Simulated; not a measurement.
Level of theory: DFT PBE, scalar-relativistic, plane waves, PAW, and for the lanthanide a 4f-in-core norm-conserving potential. All cells share a 770 eV cutoff and Γ-centred k meshes spaced about 0.3 Å⁻¹ or finer (0.25 for metals, 2π included). No spin polarisation.

This relaxed ErB₄ cell comes from a structure search over trial cells.

```cif
data_structure
_symmetry_space_group_name_H-M 'Pmmm'
_symmetry_Int_Tables_number 47
_cell_length_a 3.4677
_cell_length_b 3.7096
_cell_length_c 4.3325
_cell_angle_alpha 90.000
_cell_angle_beta 90.000
_cell_angle_gamma 90.000
_cell_volume 55.73
loop_
_atom_site_label
_atom_site_type_symbol
_atom_site_symmetry_multiplicity
_atom_site_Wyckoff_symbol
_atom_site_fract_x
_atom_site_fract_y
_atom_site_fract_z
_atom_site_occupancy
Er1 Er 1 a 0.00000 0.00000 0.00000 1
B1 B 2 t 0.50000 0.50000 0.81767 1
B2 B 2 p 0.50000 0.75767 0.50000 1
```

Question: Is this structure dynamically stable?

Answer: No. The phonons on a 2×2×2 q mesh of the computed 5-atom cell go imaginary, to 10i cm⁻¹. (Phonon run: 10×8×8 k mesh, Gaussian smearing of 0.10 eV.) With atoms moved at random and symmetry off, it falls by 7 meV/atom into Pmma (No. 51). Conventional cell: a = 7.266 Å, b = 4.335 Å, c = 3.591 Å. Er is surrounded by 12 B at 2.57–2.79 Å; B on a site of symmetry 2 is surrounded by 3 B at 1.58–1.68 Å, 2 Er at 2.57 Å, 1 B at 2.75 Å and 2 Er at 2.79 Å; B on a site of symmetry m has 2 B at 1.68 Å, 1 B at 1.81 Å, 1 B at 1.92 Å and 2 Er at 2.70 Å.

```
CELL_PARAMETERS angstrom
7.26554 0.00000 0.00000
0.00000 4.33525 0.00000
0.00000 0.00000 3.59058
ATOMIC_POSITIONS crystal
Er 0.75000 0.50000 0.54637
Er 0.25000 0.50000 0.45363
B 0.00000 0.68277 0.00000
B 0.50000 0.68277 0.00000
B 0.00000 0.31723 0.00000
B 0.50000 0.31723 0.00000
B 0.12526 0.00000 0.08339
B 0.62526 0.00000 0.91661
B 0.87474 0.00000 0.91661
B 0.37474 0.00000 0.08339
```

Phonons of metals hang on the k mesh and the smearing.

The lanthanide is trivalent by construction, without f bands, f moments or other valences.

Wall-clock times, where recorded: PBE cell relaxation (2 runs, 5 to 10 atoms), 62 to 99 s each on one thread; PBE phonon run, 5.5 min on 3 threads. They ran on Intel Xeon 6975P-C (Granite Rapids). Launch command of the longest: `dft run input.yaml --threads 3 --pin off --max-ram 8448MiB --backend cpu --events-out ev --progress --plain --runs-dir out`. The times give a sense of scale, and aren't a controlled comparison. The hosts were shared, so the times are rough. The program was a development build.
